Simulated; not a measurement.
All numbers below come from an electronic-structure code, DFT PBE, scalar-relativistic, plane waves, PAW. Settings of the last relaxation (10-atom cell): 420 eV, 18×18×2 k points, Gaussian smearing of 0.10 eV, no spin polarisation.

Formation energies are uncorrected and count from the elements' standard states at the same level.

Question: Give a relaxed trial structure of a hexagonal metal that holds Cu and 1 more element, with a formation energy near −0.06 eV/atom and about 14 Å³ per atom, in a cell of 10 atoms.

Answer: Al₃Cu₂, space group P6_3/mmc (No. 194). Around Al on a site of symmetry 3m lie 3 Cu at 2.61 Å and 9 Al at 2.83 Å; Al on a site of symmetry -6m2 is surrounded by 6 Cu at 2.59 Å and 6 Al at 2.83 Å; around Cu lie 6 Al at 2.59–2.61 Å and 6 Cu at 2.83 Å.

```
CELL_PARAMETERS angstrom
2.82698 0.00000 0.00000
-1.41349 2.44824 0.00000
0.00000 0.00000 20.80325
ATOMIC_POSITIONS crystal
Al 0.33333 0.66667 0.05565
Al 0.33333 0.66667 0.25000
Al 0.33333 0.66667 0.44435
Al 0.66667 0.33333 0.75000
Al 0.66667 0.33333 0.94435
Al 0.66667 0.33333 0.55565
Cu 0.33333 0.66667 0.65329
Cu 0.33333 0.66667 0.84671
Cu 0.66667 0.33333 0.15329
Cu 0.66667 0.33333 0.34671
```

- Volume per atom: 14.40 Å³
- Density: 4.80 g/cm³
- Energy over the elements: −0.06 eV/atom
- Gap on the 18×18×2 mesh of the 10-atom cell: 0 eV (a metal)

The structure comes from a generated guess, relaxed at this level; another structure or a mixture of phases may lie lower. Other answers may fit too; this one was computed.

A structure relaxed within its symmetry needn't be a true minimum. Another cell of Al3Cu2 relaxed alike, in I4/mmm, lies 19 meV/atom lower, so this cell isn't the stable form at this level.

Wall times, where recorded: PBE single point (10 atoms), 4.3 s; PBE cell relaxation (3 runs, 5 to 10 atoms), 38 s to 8.1 min each. They ran on one thread of Intel Xeon Platinum 8259CL (Skylake/Cascade Lake). Launch command: `dft run input.yaml --threads 1 --pin off --max-ram 2560MiB --backend cpu --events-out ev --progress --plain --runs-dir out`. The times give a sense of scale, and aren't a controlled comparison. The hosts were shared, and the program was a development build.
